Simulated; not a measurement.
Computed with DFT PBE, scalar-relativistic, plane waves, PAW. Settings: cutoff 420 eV, Γ-centred meshes spaced at most about 0.3 Å⁻¹, and about 0.25 Å⁻¹ or finer for metals (2π included), Gaussian smearing. No spin polarisation in the final relaxations.

These are static total energies at zero pressure.

Two relaxed structures of Ti3W2N5:

A.

```
Ti W N
1.0
     2.87409    0.00000    0.00000
    -1.43704    2.48903    0.00000
     0.00000    0.00000   13.95710
Ti W N
3 2 5
Direct
  0.33333 0.66667 0.09534
  0.33333 0.66667 0.50000
  0.33333 0.66667 0.90466
  0.33333 0.66667 0.29863
  0.33333 0.66667 0.70137
  0.00000 0.00000 0.00000
  0.00000 0.00000 0.20261
  0.00000 0.00000 0.39596
  0.00000 0.00000 0.60404
  0.00000 0.00000 0.79739
```

B.

```
Ti W N
1.0
     2.88394    0.00000    0.00000
    -1.44197    2.49757    0.00000
     0.00000    0.00000   13.89954
Ti W N
3 2 5
Cartesian
  0.0000 1.6650 11.2170
  0.0000 1.6650 2.6825
  0.0000 1.6650 0.0000
  0.0000 1.6650 5.5140
  0.0000 1.6650 8.3855
  0.0000 0.0000 9.7150
  0.0000 0.0000 12.5359
  0.0000 0.0000 1.3637
  0.0000 0.0000 4.1846
  0.0000 0.0000 6.9498
```

Task: Which placement of the atoms is lower in energy, and by how much?

Result: A is lower, by 99 meV/atom. The two share one framework of sites and differ in which element sits where. A has Ti and W ordered on tungsten carbide sites, space group P-6m2 (No. 187), 10.0 Å³/atom and no gap on its mesh; B has Ti and W ordered on tungsten carbide sites, space group P-6m2 (No. 187), 10.0 Å³/atom and no gap. Counting N atoms around Ti and W (those within 1.25 times the shortest such distance or 1.15 times the sum of covalent radii), A and B both have Ti 6, W 6. In A, Ti on a site of symmetry 3m is surrounded by 6 N at 2.13–2.23 Å, 1 Ti at 2.66 Å, 1 W at 2.84 Å and 6 Ti at 2.87 Å; around W lie 6 N at 2.13–2.14 Å, 2 Ti at 2.81–2.84 Å and 6 W at 2.87 Å; N on a site of symmetry -6m2 is surrounded by 6 Ti at 2.13 Å; 3 more sites not described. In B, around Ti on a site of symmetry 3m lie 6 N at 2.12–2.24 Å, 1 Ti at 2.68 Å, 1 W at 2.83 Å and 6 Ti at 2.88 Å; around W lie 6 N at 2.13–2.20 Å, 1 Ti at 2.83 Å and 7 W at 2.87–2.88 Å; N on a site of symmetry 3m is surrounded by 3 W at 2.13 Å and 3 Ti at 2.24 Å; 3 more sites not described. Both come from invented guesses.

These runs have no spin–orbit coupling, which can matter for W. Cells relaxed within their symmetry can be saddle points.

Time and hardware: of two of the runs behind this (PBE cell relaxation; inputs of 10 atoms), the shorter took 4 min of wall time and the longer 9.1 min, on one thread of Intel Xeon at 2.5 GHz (Skylake/Cascade Lake). Launch command: `dft run input.yaml --threads 1 --pin off --max-ram 2560MiB --backend cpu --events-out ev --progress --plain --runs-dir out`. The hosts were shared with other jobs. The program was a development build.
